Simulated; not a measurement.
This run works on a generated trial structure, not on a known crystal.

Input and command of a plane-wave DFT calculation:

```yaml
crystal:
  lattice:
    - [2.75514798, 0.0, 0.0]
    - [-1.37757399, 2.38602814, 0.0]
    - [0.0, 0.0, 9.89807321]
  atoms:
    - { symbol: Lu, position: [0.0, 0.0, 0.5] }
    - { symbol: Pt, position: [0.0, 0.0, 0.0] }
    - { symbol: Pt, position: [0.33333333, 0.66666667, 0.7547884] }
    - { symbol: Pt, position: [0.33333333, 0.66666667, 0.2452116] }
basis:
  ecutwfc: 420
kpoints:
  mp_grid: { grid: [8, 8, 2] }
hamiltonian:
  xc: pbe
scf:
  occupations: { method: gaussian, width: 0.2 }
  lower_state_search: "off"
output:
  forces: true
  stress: true
  eigenvalues: true
relax:
  adjacent_minimum: "off"
  f_tol: 0.08
  max_steps: 16
  cell: { stress_tol: 0.8 }
```

```bash
dft run input.yaml --threads 1 --pin off --max-ram 2560MiB --backend cpu --events-out ev --progress --plain --runs-dir out
```

Processor: Intel(R) Xeon(R) Processor @ 2.50GHz (Skylake/Cascade Lake), 1 thread, on a host shared with other jobs.

Question: How long does it run, and how much memory does it take?

Answer: About 110 s, peak memory 0.4 GiB. It solves 48 bands at 20 k points (after reduction by symmetry) with about 1339 plane waves (on the last cell), in 62 SCF iterations over 7 ionic steps.
